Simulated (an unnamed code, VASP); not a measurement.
## TaN (TaN strained to the junction's net): VASP beside the unnamed code

One calculation is typed for both programs; each brings its own data sets. How far apart do they land? The cell is generated by rule, not measured, and may not be a known phase. The structure shown is the end of the unnamed-code relaxation below.

Program: the unnamed code. Level of theory: plane waves, with VASP 6.6.1 beside it; PBE. Results are calculated unless marked as measured.

## (1) Starting point

The structure is trigonal, space group R-3m (No. 166). Conventional cell: a = 3.150 Å, b = 3.150 Å, c = 7.561 Å, α = 90.00°, β = 90.00°, γ = 120.00°. Nearest to Ta lie 6 N at 2.21 Å. N has 6 Ta at 2.21 Å nearest. Farther neighbours and most contacts between anions are not listed.

## (2) the unnamed code: relaxation, PBE

The unnamed code runs on its default PAW (the set named soft_2) files.

This run makes the geometry at which the two programs are then compared.

Contents of input.yaml:

```yaml
crystal:
  lattice:
    - [3.15, 0.0, 0.0]
    - [-1.575, 2.7279800219, 0.0]
    - [0.0, 0.0, 7.6135048852]
  atoms:
    - { symbol: Ta, position: [0.0, 0.0, 0.0] }
    - { symbol: "N", position: [0.3333333333, 0.6666666667, 0.1666666667] }
    - { symbol: Ta, position: [0.6666666667, 0.3333333333, 0.3333333333] }
    - { symbol: "N", position: [0.0, 0.0, 0.5] }
    - { symbol: Ta, position: [0.3333333333, 0.6666666667, 0.6666666667] }
    - { symbol: "N", position: [0.6666666667, 0.3333333333, 0.8333333333] }
kpoints:
  mp_grid: { grid: [12, 12, 4] }
scf:
  occupations: { method: fermi_dirac, width: 0.1 }
  max_iter: 150
hamiltonian:
  xc: pbe
relax:
  f_tol: 0.01
  max_steps: 40
  cell: { fix: [a, b, angles] }
```

Run with:

```console
> dft run input.yaml --threads 4 --pin off --max-ram 10240MiB --backend cpu --events-out ev --progress --plain --runs-dir out
```

Numbers of over 12 decimals in the logs are rounded to 6 here.

Log:

```text
Engine: dft, aarch64-unknown-linux-gnu
Pseudopotentials: kind: paw
Pseudopotential: Ta, paw, valence charge 13, recommended cutoff 420 eV (normal), Ta.paw
Pseudopotential: N, paw, valence charge 5, recommended cutoff 420 eV (normal), N.paw
Functional definition: PBE
  parameter kappa = 0.804
  parameter beta = 0.066725
  exchange = pbe_x(kappa = kappa, mu = beta*pi^2/3)
  correlation = pbe_c(beta = beta)
Crystal: 6 atoms, lattice volume = 65.424 Å³
Basis set: ecut = 420 eV, 1261 PW (Γ), exchange–correlation on 48×48×108 points (8 copies of the dense FFT grid, shifted against one another)
Bands: 33, of which v1, the nominal top of the filled ones, is band 27 counted from 1 (26 counted from 0)
Symmetry: 36 space group operations
Space group: R-3m (ITA 166), of the structure as read, at distance tolerance 4.0e-5 Å
k-points: 69 of 576
Non-local potential: Ta, projectors of the file, l = 0: 3, l = 1: 2, l = 2: 2, l = 3: 1
Non-local potential: N, projectors of the file, l = 0: 2, l = 1: 2, l = 2: 1
PAW form: soft (Blöchl's): semilocal exchange-correlation on the pseudo side does not see the compensation charge
PAW one-centre angular grid: Ta, 590 points (default); XC on 64 Gauss nodes
PAW one-centre angular grid: N, 110 points (default); XC on 64 Gauss nodes
Initial density: superposition of atomic densities (neutral atoms: chi_scale 0, normalization atom), corrected by the library's trained network
Initial wavefunctions: pseudopotential atomic-orbital guess
Functional: x = pbe(κ = 0.804, μ = 0.219515), c = pbe(β = 0.066725)
SCF iter   1: F=—  HF=-30953.786655 eV  |F-HF|=—  |Δ(HF+E_count)|=         —  Δρ=1.73e-3  dr2=7.34e-4  ethr=1.77e-3  ⟨swp⟩=5.5  Hψ=20075  notcnv=0  defer=13
automatic band count: the SCF goes on with 39 bands, as 33 were too few: the levels above may hold too much charge
preconditioner: auto → Kerker (q_TF=auto, 2.642 Å⁻¹)  [metal: Δε(μ)=0.038 eV  Ē_g=10.777 eV  σ=0.100 eV  W_gap=0.09  n_scr=24 (ndim 8)  ℏωp=25.1 eV  f_vac=0.000  D(μ)=2.42/eV (n_scr^D=24)]
SCF iter   2: F=—  HF=-30953.786724 eV  |F-HF|=—  |Δ(HF+E_count)|=   6.95e-5  Δρ=9.95e-4  dr2=2.20e-4  ethr=1.36e-6  ⟨swp⟩=2.0  Hψ=5128  notcnv=0  defer=13
SCF iter   3: F=—  HF=-30953.787086 eV  |F-HF|=—  |Δ(HF+E_count)|=   3.62e-4  Δρ=1.69e-4  dr2=1.49e-5  ethr=4.07e-7  ⟨swp⟩=2.0  Hψ=3453  notcnv=0  defer=13
SCF iter   4: F=—  HF=-30953.787129 eV  |F-HF|=—  |Δ(HF+E_count)|=   4.33e-5  Δρ=6.03e-5  dr2=1.42e-6  ethr=2.76e-8  ⟨swp⟩=2.6  Hψ=3526  notcnv=0  defer=13
iter 5 did not close the SCF: its close was put off for the readings that it lacked (scf_convergence_deferred on its scf_iter line)
SCF iter   5: F=-30953.787130 eV  HF=-30953.787130 eV  |F-HF|=7.92e-9  |Δ(HF+E_count)|=   4.55e-7  Δρ=7.51e-6  dr2=2.03e-8  ethr=2.62e-9  ⟨swp⟩=2.9  Hψ=4856  notcnv=0  defer=13
SCF iter   6: F=-30953.787130 eV  HF=-30953.787130 eV  |F-HF|=1.96e-10  |Δ(HF+E_count)|=   1.15e-8  Δρ=9.96e-7  dr2=2.83e-10  ethr=3.77e-11  ⟨swp⟩=2.1  Hψ=7844  notcnv=0
SCF 1 converged in 6 iterations: F = -30953.787130 eV  dr2 = 2.83e-10
  greatest PAW one-centre occupation: 0.999 electrons in one spin orbital (limit 2), on the Ta atom at site 4 (counted from 0), in its partial waves of l = 0
relax step   1: F+E_penalty+E_count = -30953.78712989 eV  Δ(F+E_penalty+E_count) = +0.000e0 eV  max|allowed force component| = 1.066e-26 eV/Å  Δτ_max = 0.0000 Å  P = -3.808 GPa  Ω = 65.424 Å³  fix = [a, b, alpha, beta, gamma]  reactions: a -4.222, b -4.222 GPa  (6 SCF iters, dr2 threshold 1.00e-7 eV, accepted)
[...]
relax step   4: F+E_penalty+E_count = -30953.79143059 eV  Δ(F+E_penalty+E_count) = +1.229e-3 eV  max|allowed force component| = 3.846e-28 eV/Å  Δτ_max = 0.0000 Å  P = -1.660 GPa  Ω = 64.984 Å³  fix = [a, b, alpha, beta, gamma]  reactions: a -2.443, b -2.443 GPa  stress off target by 9.60e-2 GPa on what of the cell is left free  SCF on the basis re-selected at this cell (its energy is not comparable with the rows above)  (8 SCF iters)
[...]
relax step   5: F+E_penalty+E_count = -30953.79147712 eV  Δ(F+E_penalty+E_count) = -4.653e-5 eV  max|allowed force component| = 4.325e-27 eV/Å  Δτ_max = 0.0000 Å  P = -1.591 GPa  Ω = 64.970 Å³  energy of the carried Pulay correction = +4.231e-5 eV  fix = [a, b, alpha, beta, gamma]  reactions: a -2.386, b -2.386 GPa  (6 SCF iters, dr2 threshold 2.30e-8 eV, accepted)
[...]
relax step   6: F+E_penalty+E_count = -30953.79145394 eV  Δ(F+E_penalty+E_count) = +2.318e-5 eV  max|allowed force component| = 9.621e-28 eV/Å  Δτ_max = 0.0000 Å  P = -1.591 GPa  Ω = 64.970 Å³  fix = [a, b, alpha, beta, gamma]  reactions: a -2.386, b -2.386 GPa  stress off target by 2.70e-3 GPa on what of the cell is left free  SCF on the basis re-selected at this cell (its energy is not comparable with the rows above)  (7 SCF iters)
basis re-selected at this cell: Δ(F+E_penalty+E_count) = +2.318e-5 eV, ΔP = -0.000 GPa vs the last step (what re-selecting the basis moved, of the pressure what is left beyond the Pulay correction that the steps carried, after the strain that the cell walked since its last selection, with what the two solves' SCF thresholds leave and, on support functions, any second-order correction that the steps lacked; it is no m [...]
SCF converged after 7 iterations
Free energy (F): -30953.791454 eV
Harris-Foulkes:  -30953.791454 eV  (|F-HF|=3.64e-12)
Internal energy: -30953.711870 eV  (E = F + TS)
E sigma→0 (E₀):  -30953.751662 eV
Entropy (-TS):   -0.079584 eV (-13.264 meV/atom)
Fermi energy:    21.275637 eV
--- Per-component energies (eV) ---
  E_band       = -153.219989
  E_kinetic    = 1500.107299
  E_local      = -1786.744104  (includes V_loc(G=0)·N_el)
  E_nonlocal   = 179.248015
  E_hartree    = 599.262286
  E_xc         = -839.528303
  E_vxc        = -846.812509  (∫ρ·V_xc dr)
  E_paw        = -25572.496090  (= ΣΔE_a)
  E_vpaw       = -397.543871  (= ΣTr[D̂ρ^β])
  E_aug_tail   = 0.000608  (compensation charges beyond the density's cutoff)
  E_ewald      = -5033.561582
  E_smearing   = -0.079584  (= −TS)
  E_closure    = 0.000000  (closes the sum)
  Σ components = -30953.791454   (vs F -30953.791454, Δ=0.00e0)
--- Forces (eV/Å), atoms counted from 1 ---
  atom   1  Ta     0.00000000     0.00000000     0.00000000
  atom   2  N      0.00000000     0.00000000     0.00000000
  atom   3  Ta     0.00000000    -0.00000000     0.00000000
  atom   4  N      0.00000000     0.00000000     0.00000000
  atom   5  Ta    -0.00000000     0.00000000     0.00000000
  atom   6  N      0.00000000    -0.00000000    -0.00000000
  max |Σ_I F_I| component: 1.91e-27 eV/Å
--- Stress (GPa, compression-positive) ---
       -2.385853       0.000000      -0.000000
        0.000000      -2.385853      -0.000000
       -0.000000      -0.000000      -0.002701
  P = ⅓ Tr σ = -1.5915 GPa (-15.915 kbar)
--- Relaxed structure (4 steps of the walk, 4 accepted, 2 SCFs on fresh bases) ---
  F+E_penalty+E_count = -30953.79145394 eV   max|allowed force component| = 9.621e-28 eV/Å   (the final SCF, on the basis selected at the relaxed cell)
  cell:  # Å, volume = 64.9699 Å³
    - [3.150000, 0, 0]
    - [-1.575000, 2.727980, 0]
    - [0, 0, 7.560668]
  atoms:
    - { symbol: Ta, position: [0, 0, 0] }
    - { symbol: N, position: [0.333333, 0.666667, 0.166667] }
    - { symbol: Ta, position: [0.666667, 0.333333, 0.333333] }
    - { symbol: N, position: [0, 0, 0.5] }
    - { symbol: Ta, position: [0.333333, 0.666667, 0.666667] }
    - { symbol: N, position: [0.666667, 0.333333, 0.833333] }
```

Wall time 12 s (4 threads of Arm Neoverse V1, shared host); peak memory 0.47 GiB.

## (3) VASP: single point, PBE

The same cell, functional, mesh and smearing now go to VASP, with its own data sets.

Lines of VASP's logs that name or quote its potential files are left out.

Contents of INCAR:

```
SYSTEM = TaN
PREC = Accurate
ENCUT = 600
EDIFF = 1E-06
NELM = 120
ISMEAR = -1
SIGMA = 0.1
LREAL = .FALSE.
ALGO = Normal
GGA = PE
NBANDS = 30
LASPH = .TRUE.
LORBIT = 11
LWAVE = .FALSE.
LCHARG = .FALSE.
ISIF = 2
GGA_COMPAT = .FALSE.
KPAR = 2
```

Contents of POSCAR:

```
TaN
1.0
    3.1500000000      0.0000000000      0.0000000000
   -1.5750000000      2.7279800219      0.0000000000
    0.0000000000      0.0000000000      7.5606681896
Ta N
3 3
Direct
    0.0000000000      0.0000000000      0.0000000000
    0.6666666667      0.3333333333      0.3333333333
    0.3333333333      0.6666666667      0.6666666667
    0.3333333333      0.6666666667      0.1666666667
    0.0000000000      0.0000000000      0.5000000000
    0.6666666667      0.3333333333      0.8333333333
```

Contents of KPOINTS:

```
Automatic mesh
0
Gamma
12 12 4
0 0 0
```

Potentials, in the order of the species: Ta_pv and N (PBE family, release 64).

Run with:

```console
> mpirun -np 2 vasp_std
```

Log:

```text
[banner, memory and clock lines left out]
running    2 mpi-ranks, on    1 nodes
 distrk:  each k-point on    1 cores,    2 groups
 distr:  one band on    1 cores,    1 groups

 POSCAR found type information on POSCAR TaN
 POSCAR found :  2 types and       6 ions
 LDA part: xc-table for (Slater+PW92), standard interpolation
 POSCAR, INCAR and KPOINTS ok, starting setup
 FFT: planning ... GRIDC
 FFT: planning ... GRID_SOFT
 FFT: planning ... GRID
 WAVECAR not read
 entering main loop
       N       E                     dE             d eps       ncg     rms          rms(c)
DAV:   1     0.480339480123E+03    0.48034E+03   -0.28879E+04  4140   0.188E+03
DAV:   2    -0.416690697357E+02   -0.52201E+03   -0.50502E+03  4702   0.519E+02
DAV:   3    -0.737986780737E+02   -0.32130E+02   -0.31298E+02  5260   0.120E+02
DAV:   4    -0.745996047313E+02   -0.80093E+00   -0.78123E+00  5400   0.167E+01
DAV:   5    -0.746185869137E+02   -0.18982E-01   -0.18786E-01  5268   0.190E+00    0.401E+01
DAV:   6    -0.658031198401E+02    0.88155E+01   -0.52956E+01  5218   0.405E+01    0.178E+01
DAV:   7    -0.655893244380E+02    0.21380E+00   -0.25409E+00  4946   0.893E+00    0.920E+00
DAV:   8    -0.655389954016E+02    0.50329E-01   -0.26738E-01  4998   0.353E+00    0.790E-01
DAV:   9    -0.655277707114E+02    0.11225E-01   -0.61633E-02  5128   0.117E+00    0.222E-01
DAV:  10    -0.655278489340E+02   -0.78223E-04   -0.53339E-03  5272   0.537E-01    0.106E-01
DAV:  11    -0.655276077908E+02    0.24114E-03   -0.82823E-04  5210   0.166E-01    0.264E-02
DAV:  12    -0.655276036340E+02    0.41569E-05   -0.11310E-04  5452   0.576E-02    0.519E-03
DAV:  13    -0.655276032411E+02    0.39288E-06   -0.26917E-06  4122   0.986E-03
   1 F= -.65527603E+02 E0= -.65487712E+02  d E =-.797832E-01
```

Parts of OUTCAR (step 3):

```text
ion  position               nearest neighbor table
   1  0.000  0.000  0.000-   4 2.21   6 2.21   4 2.21   6 2.21   6 2.21   4 2.21   2 3.11   3 3.11
                             3 3.11   2 3.11   3 3.11   2 3.11
   2  0.667  0.333  0.333-   4 2.21   4 2.21   5 2.21   4 2.21   5 2.21   5 2.21   1 3.11   1 3.11
                             1 3.11   3 3.11   3 3.11   3 3.11
   3  0.333  0.667  0.667-   6 2.21   6 2.21   5 2.21   6 2.21   5 2.21   5 2.21   1 3.11   1 3.11
                             1 3.11   2 3.11   2 3.11   2 3.11
   4  0.333  0.667  0.167-   2 2.21   2 2.21   1 2.21   2 2.21   1 2.21   1 2.21
   5  0.000  0.000  0.500-   2 2.21   3 2.21   3 2.21   2 2.21   2 2.21   3 2.21
   6  0.667  0.333  0.833-   3 2.21   3 2.21   1 2.21   3 2.21   1 2.21   1 2.21

  LATTYP: Found a hexagonal cell.
 ALAT       =     3.1500000000
 C/A-ratio  =     2.4002121237

 Subroutine GETGRP returns: Found 12 space group operations
 (whereof 12 operations were pure point group operations)

The static configuration has the point symmetry D_3d.

 Found     69 irreducible k-points:

   k-points           NKPTS =     69   k-points in BZ     NKDIM =     69   number of bands    NBANDS=     30

   dimension x,y,z NGX =    28 NGY =   28 NGZ =   60
   dimension x,y,z NGXF=    56 NGYF=   56 NGZF=  120

   ENCUT  =  600.0 eV  44.10 Ry    6.64 a.u.   6.29  6.29 15.10*2*pi/ulx,y,z

   NELECT =      48.0000    total number of electrons

 k-points in reciprocal lattice and weights: Automatic mesh
   0.00000000  0.00000000  0.00000000       0.002
   0.08333333  0.00000000  0.00000000       0.010
   0.16666667  0.00000000  0.00000000       0.010
   0.25000000  0.00000000  0.00000000       0.010
   0.33333333  0.00000000  0.00000000       0.010
   0.41666667  0.00000000  0.00000000       0.010
   0.50000000  0.00000000  0.00000000       0.005
   0.08333333  0.08333333  0.00000000       0.010
   0.16666667  0.08333333  0.00000000       0.021
[...]
0.33333333  0.25000000  0.50000000       0.021
   0.33333333  0.33333333  0.50000000       0.003

 average (electrostatic) potential at core
       1 -35.0817       2 -35.0817       3 -35.0817       4 -61.4201       5 -61.4201
       6 -61.4201

 E-fermi :   9.3306

 k-point     1 :       0.0000    0.0000    0.0000
  band No.  band energies     occupation
    ...
     24       7.4860      2.00000
     25       9.3650      0.82960
     26       9.3650      0.82960
     27       9.4050      0.64431
     28       9.4050      0.64430
     29       9.9536      0.00393
     30       9.9536      0.00393

 k-point     2 :       0.0833    0.0000    0.0000
  band No.  band energies     occupation
    ...
     22       7.3172      2.00000
     23       7.5602      2.00000
     24       7.7966      2.00000
     25       8.4637      1.99966
     26       9.1114      1.79897
     27       9.5364      0.22646
     28       9.7376      0.03357
     29      10.1193      0.00075
     30      10.4603      0.00002

 k-point     3 :       0.1667    0.0000    0.0000
  band No.  band energies     occupation
    ...
     23       7.4067      2.00000
     24       8.3178      1.99992
     25       8.5000      1.99951
     26       9.3472      0.91715
     27       9.4297      0.54143
     28      10.6029      0.00001
     29      11.2422      0.00000
     30      11.3782      0.00000

  Total       -0.7043883     -0.7043883      0.2618854      0.0000000      0.0000000     -0.0000000
  in kB      -17.3704389    -17.3704389      6.4581777      0.0000000      0.0000000     -0.0000000
  external PRESSURE =      -9.4275667 kB  Pullay stress =       0.0000000 kB

  energy-cutoff  :      600.00
  volume of cell :       64.97
      direct lattice vectors                 reciprocal lattice vectors
     3.150000000  0.000000000  0.000000000     0.317460317  0.183285800  0.000000000
    -1.575000000  2.727980022  0.000000000     0.000000000  0.366571599  0.000000000
     0.000000000  0.000000000  7.560668190     0.000000000  0.000000000  0.132263442

 POSITION                                       TOTAL-FORCE (eV/Angst)
 -----------------------------------------------------------------------------------
      0.00000      0.00000      0.00000        -0.000000      0.000000      0.000000
      1.57500      0.90933      2.52022        -0.000000     -0.000000     -0.000000
     -0.00000      1.81865      5.04045        -0.000000      0.000000      0.000000
     -0.00000      1.81865      1.26011        -0.000000      0.000000      0.000000
      0.00000      0.00000      3.78033        -0.000000      0.000000      0.000000
      1.57500      0.90933      6.30056         0.000000     -0.000000      0.000000
 -----------------------------------------------------------------------------------
    total drift:                               -0.000000      0.000000      0.000000

  FREE ENERGIE OF THE ION-ELECTRON SYSTEM (eV)
  ---------------------------------------------------
  free  energy   TOTEN  =       -65.5276032411 eV

  energy  without entropy=      -65.4478200687  energy(sigma->0) =      -65.48771165

 total charge
# of ion       s       p       d       tot
------------------------------------------
    1        0.269   6.211   2.423   8.903
    2        0.269   6.211   2.423   8.903
    3        0.269   6.211   2.423   8.903
    4        1.225   2.519   0.000   3.744
    5        1.225   2.519   0.000   3.744
    6        1.225   2.519   0.000   3.744
--------------------------------------------------
tot          4.483  26.188   7.270  37.941

[... 3 further parts left out ...]
```

The run ends at a pressure of -0.94 GPa.

## (4) Differences

Known differences besides the potentials themselves: the data sets hold 54 valence electrons in the unnamed code (on its default PAW (the set named soft_2) files) and 48 in VASP; the cutoff is 420 eV in the unnamed code and 600 eV in VASP; the unnamed code's pressure holds a Pulay correction, VASP's none. Total energies have different zeros and are not compared.

The two programs side by side:

| quantity | unnamed code | VASP | difference |
| --- | --- | --- | --- |
| pressure (GPa) | -1.59 | -0.94 | -0.65 |

## (5) Summary of results

| Item | Value |
| --- | --- |
| difference in pressure (single point, PBE) | -0.65 GPa |

**Reading.** The difference in pressure is -0.65 GPa (single point, PBE), within the 1 GPa picked in this series as the mark of a large difference. The data sets hold unlike numbers of valence electrons (54 in the unnamed code and 48 in VASP), so part of the differences may come from the potentials. How closely two codes agree says nothing of how well the functional describes the real material.

[Lines on the potential files, build, host, timing and source positions are cut from VASP's logs without a mark.]

[Logs are printed without paths, hosts, clocks, repeated set-up lines and the standing remarks that a program may print on its own settings, such as how far it seeks lower states.]

[Hosts, paths, dates, database ids (printed as entryN), source tags and the programs' standing remarks are cut or masked in the printed files.]

[VASP runs that did not converge can be left out without a line of their own.]
